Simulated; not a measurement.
## Hf started in the widest void in monoclinic HfO2, 97 atoms, charge +3 (first site at 0.556, 0.282, 0.501 in fractions of the cell)

All numbers come from an electronic-structure code (PAW, plane waves, no spin–orbit coupling) at the single k point (¼, ¼, ¼) without its symmetry partners. The atoms were relaxed with PBEsol in a fixed cell; other functionals are single points on those atoms unless said otherwise. The valence top and gap of the host come from its small cell on a dense mesh, with the band extrema sought between the mesh points, lined up by the mean potential, PBEsol gap 3.97 eV, HSE06 gap 5.67 eV. The charge correction uses an assumed dielectric constant of 18.

Cell: a = 10.192 Å, b = 10.353 Å, c = 10.541 Å, α = 90.00°, β = 99.61°, γ = 90.00°.

Nearest atoms after relaxation, from the placed atom (for vacancies from the middle of the vacant sites): O at 2.03 Å, O at 2.03 Å, O at 2.09 Å, O at 2.11 Å, O at 2.14 Å, O at 2.32 Å, O at 2.43 Å, Hf at 2.59 Å.

Chemical potentials μ are those of reference phases of the elements at zero temperature by the same functional (the usual solids, diamond for C, grey Sn, and the molecules H2, N2, O2, F2, Cl2, Br2 and S8).

```csv
functional,E(defect) − E(host) − Σ nμ + q·E_VBM (eV),monopole (eV),alignment (eV),formation energy at E_F = VBM (eV),moment (μB),"wall time, shared host"
PBEsol,-6.47,0.99,0.87,-4.61,1.0,11 s on NVIDIA GB200 (relaxation)
HSE06,-9.08,0.99,0.90,-7.19,1.0,110 s on NVIDIA GB200
```

HSE06 one-electron levels near the gap (the ten most localised at most), from the host's valence top, not corrected for the charge's images:

| level (eV) | spin | filling | atoms sharing it | element of the atom with most weight |
| --- | --- | --- | --- | --- |
| -0.30 | up | 1.00 | 34.8 | spread |
| -0.30 | down | 1.00 | 35.2 | spread |
| -0.02 | up | 1.00 | 30.2 | spread |
| -0.02 | down | 1.00 | 30.8 | spread |
| 0.00 | down | 1.00 | 31.4 | spread |
| 0.00 | up | 1.00 | 33.2 | spread |
| 3.55 | up | 1.00 | 6.1 | Hf |
| 5.15 | down | 0.00 | 11.6 | Hf |
| 5.32 | up | 0.00 | 11.1 | Hf |
| 5.53 | down | 0.00 | 11.8 | Hf |

All elements are taken at their own reference at once; growth conditions shift these energies, within the limits that competing phases set.

One k point and a cell of this size can leave errors of several tenths of an eV in such numbers.
